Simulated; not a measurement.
Method: DFT PBE, scalar-relativistic, plane waves, PAW. All cells share a 420 eV cutoff and Γ-centred k meshes spaced about 0.3 Å⁻¹ or finer (0.25 for metals, 2π included). No spin polarisation.

These are static total energies at zero pressure.

Compare these two cells of TePbS4, each relaxed at this level.

A.

```
CELL_PARAMETERS angstrom
7.27842 -1.92728 0.00000
7.27842 1.92728 0.00000
-2.82274 0.00000 5.97745
ATOMIC_POSITIONS crystal
Te 0.50000 0.50000 0.50000
Pb 0.00000 0.00000 0.00000
S 0.38171 0.38171 0.05675
S 0.88109 0.88109 0.54729
S 0.61829 0.61829 0.94325
S 0.11891 0.11891 0.45271
```

B.

```
CELL_PARAMETERS angstrom
-2.64335 4.23237 4.55583
2.64335 -4.23237 4.55583
2.64335 4.23237 -4.55583
ATOMIC_POSITIONS crystal
Te 0.23730 0.73730 0.50000
Pb 0.88075 0.38075 0.50000
S 0.90352 0.88690 0.41021
S 0.47669 0.49330 0.58979
S 0.90352 0.49330 0.01662
S 0.47669 0.88690 0.98338
```

Question: Which is lower in energy, and by how much?

Answer: A is lower, by 15 meV/atom. A has space group C2/m (No. 12), 27.9 Å³/atom and no gap on its mesh; B has space group Imm2 (No. 44), 34.0 Å³/atom and a gap of 0.70 eV. Counting S atoms around Pb and Te (those within 1.25 times the shortest such distance or 1.15 times the sum of covalent radii; the shortest distance is added where it is long for a bond), A has Te 6, Pb 6 and B has Te 4, Pb 4 from 3.0 Å. B holds S–S pairs (shortest 2.08 Å); in A the shortest S–S distance is 3.77 Å. Even the lower one lies +0.07 eV/atom against the reference forms of the elements (uncorrected), so neither is stable at this level. Both come from trial cells of a structure search, whose lowest cell (Amm2, 26.3 Å³/atom) lies 11 meV/atom below the lower of the two.

No dispersion correction is applied, so the spacing and binding between layers, chains or molecules are poorly described (C2/m), and this can change margins and order among such cells. These runs have no spin–orbit coupling, which can matter for Pb and Te. Kohn–Sham gaps at this level usually fall short of measured ones. The missing spin–orbit coupling can work the other way here. The zero gap of C2/m may come from the functional, which often closes small gaps. Cells relaxed within their symmetry can be saddle points. Some structure types and database cells were kept out of the candidates from the start, so a known form may be missing.

Time and hardware: 3 of the runs behind this (PBE cell relaxation; inputs of 6 atoms) took 86 s to 4 min of wall time each, on one thread of AMD EPYC 7R43 (Zen 3). Launch command: `dft run input.yaml --threads 1 --pin off --max-ram 2560MiB --backend cpu --events-out ev --progress --plain --runs-dir out`. The hosts were shared, so the times are rough. The program was a development build.
